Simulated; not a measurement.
## TlF (zincblende): gap against strain (xy shear, engineering strain (angle))

TlF built on the zincblende prototype, relaxed with r2SCAN, then strained (xy shear, engineering strain (angle); angles, axes as in the cell below) with the atoms relaxed again within the symmetry that is left. The symmetry is F-43m (No. 216, cubic); conventional cell a = 6.026 Å, 27.35 Å³ an atom. Tl has 4 F at 2.61 Å; F has 4 Tl at 2.61 Å. The cell comes from a prototype generator: it can be a known phase or a hypothetical one. Spin polarisation is off.

```yaml
crystal:
  lattice:
    - [0.00000, 3.01289, 3.01289]
    - [3.01289, 0.00000, 3.01289]
    - [3.01289, 3.01289, 0.00000]
  atoms:
    - { symbol: Tl, position: [0.00000, 0.00000, 0.00000] }
    - { symbol: F, position: [0.25000, 0.25000, 0.25000] }
```

Gaps are the least over each mesh (PBE 8×8×8, r2SCAN 8×8×8, HSE06 6×6×6 when unstrained) and the special points, which keep their unstrained names; stress is the change from the unstrained cell, compression positive.

```
strain (%)  gap, PBE (eV)  gap, r2SCAN (eV)  gap, HSE06 (eV)  edges, HSE06  xy stress, r2SCAN (GPa)  energy rise, r2SCAN (meV/atom)
      -3.0          3.013             3.310            3.930             X                    -0.05                            -0.1
       0.0          3.016             3.312            3.933             X                     0.00                             0.0
     +2.54          3.014             3.310            3.931             X                    +0.05                            -0.1
     +5.98          3.006             3.303            3.921             X                    +0.10                            -0.5
```

Spin-orbit coupling is left out, which matters wherever the heavy atoms make up the band edges.

The meshes of the hybrids are coarse, so their gaps aren't converged to the digits shown.

Wall time of the runs with 2 atoms in the input: PBE single point (4 runs), 0.87 to 3.4 s each; r2SCAN single point (4 runs), 2.2 to 11 s each; HSE06 single point (4 runs), 29 to 78 s each. They ran on 4 threads of Arm Neoverse V1 (where recorded). Launch command of the longest: `dft run input.yaml --threads 4 --pin off --max-ram 3686MiB --backend cpu --events-out ev --progress --plain --runs-dir out`. Each time covers all that its run computed. Some hosts were shared, and the program was a development build.
